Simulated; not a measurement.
input.yaml:

```yaml
crystal:
  lattice:
    - [0.0, 3.3117575562, 3.3117575562]
    - [3.3117575562, 0.0, 3.3117575562]
    - [3.3117575562, 3.3117575562, 0.0]
  atoms:
    - { symbol: Th, position: [0.0, 0.0, 0.0] }
    - { symbol: As, position: [0.25, 0.25, 0.25] }
basis:
  ecutwfc: 500
  ecutrho_ratio: 4
kpoints:
  mp_grid: { grid: [10, 10, 10] }
hamiltonian:
  xc: r2scan
scf:
  occupations: { method: gaussian, width: 0.05 }
output:
  forces: true
  stress: true
  eigenvalues: true
```

The start was a prototype's sites filled with these elements. The Crystallography Open Database lists the compound in space group Fm-3m (rock salt), so this is a trial structure.

Problem. Predict the main results.

Solution. Pressure -0.1 GPa, gap on the mesh zero (metallic) (r²SCAN, scalar-relativistic).

What the program printed, in part:

```
Pseudopotentials: kind: paw
Pseudopotential: Th, paw, valence charge 12, recommended cutoff 500 eV (meta_gga), Th.paw
Pseudopotential: As, paw, valence charge 15, recommended cutoff 500 eV (meta_gga), As.paw
Crystal: 2 atoms, lattice volume = 72.645 Å³
Basis set: ecut = 500 eV, 1837 PW (Γ), exchange–correlation on 144×144×144 points (64 copies of the dense FFT grid, shifted against one another)
Bands: 18, of which v1, the nominal top of the filled ones, is band 14 counted from 1 (13 counted from 0)
Symmetry: 24 space group operations
Space group: F-43m (ITA 216), of the structure as read, at distance tolerance 4.2e-5 Å
k-points: 47 of 1000 (time reversal used)
Initial density: superposition of atomic densities (neutral atoms: chi_scale 0, normalization atom), corrected by the library's trained network
Initial wavefunctions: pseudopotential atomic-orbital guess
Functional: x = r2scan, c = r2scan; τ floored in thin density (d = 2e-4 eV/Å³)
```

```
SCF iter   1: F=—  HF=-18110.719941 eV  |F-HF|=—  |Δ(HF+E_count)|=         —  Δρ=9.71e-3  dr2=1.59e-1  dr2_τ=1.25e-2
SCF iter   2: F=—  HF=-18110.720877 eV  |F-HF|=—  |Δ(HF+E_count)|=   9.36e-4  Δρ=4.10e-3  dr2=2.21e-2  dr2_τ=3.74e-3
SCF iter   3: F=—  HF=-18110.714869 eV  |F-HF|=—  |Δ(HF+E_count)|=   6.01e-3  Δρ=1.47e-3  dr2=1.01e-3  dr2_τ=8.42e-5
SCF iter   4: F=—  HF=-18110.715987 eV  |F-HF|=—  |Δ(HF+E_count)|=   1.12e-3  Δρ=1.99e-4  dr2=3.03e-5  dr2_τ=3.08e-6
SCF iter   5: F=—  HF=-18110.715998 eV  |F-HF|=—  |Δ(HF+E_count)|=   1.09e-5  Δρ=3.24e-5  dr2=5.67e-7  dr2_τ=4.18e-8
SCF iter   6: F=-18110.715998 eV  HF=-18110.715998 eV  |F-HF|=1.65e-8  |Δ(HF+E_count)|=   7.10e-7  Δρ=7.01e-6  dr2=2.18e-8  dr2_τ=1.75e-9
```

```
SCF 1 converged in 6 iterations: F = -18110.715998 eV  dr2 = 2.18e-8
SCF converged after 6 iterations
Free energy (F): -18110.715998 eV
E sigma→0 (E₀):  -18110.715144 eV
Entropy (-TS):   -0.001708 eV (-0.854 meV/atom)
Fermi energy:    9.635415 eV
--- Per-component energies (eV) ---
  E_band       = -340.117746
  E_kinetic    = 326.140481
  E_local      = -2733.357072  (includes V_loc(G=0)·N_el)
  E_nonlocal   = -514.988414
  E_hartree    = 1333.928384
  E_xc         = -446.333619
  E_vxc        = -278.486951  (∫ρ·V_xc dr)
  E_paw        = -13921.960436  (= ΣΔE_a)
  E_vpaw       = 178.592155  (= ΣTr[D̂ρ^β])
  E_aug_tail   = -0.000006  (compensation charges beyond the density's cutoff)
  E_vtau       = 14.123021  (kinetic-family band-sum trace: ∫τ·v_τ [+ j·A + Jᵃ·Aᵃ] dr)
  E_ewald      = -2152.833999
  E_core_change = -1.309609  (= ΣΔE_core)
  E_smearing   = -0.001708  (= −TS)
--- Forces (eV/Å), atoms counted from 1 ---
  atom   1  Th     0.00000000     0.00000000     0.00000000
  atom   2  As     0.00000000     0.00000000     0.00000000
--- Stress (GPa, compression-positive) ---
       -0.068733       0.000000       0.000000
        0.000000      -0.068733       0.000000
        0.000000       0.000000      -0.068733
  P = ⅓ Tr σ = -0.0687 GPa (-0.687 kbar)
```

These numbers lack spin–orbit coupling. The cell is a metal with an odd number of electrons, and spin polarisation wasn't tried.

Of two timed runs behind this (r2SCAN single point; inputs of 2 atoms), the shorter took 19 s of wall time and the longer 83 s, on 2 threads (processor not recorded). The program was a development build.
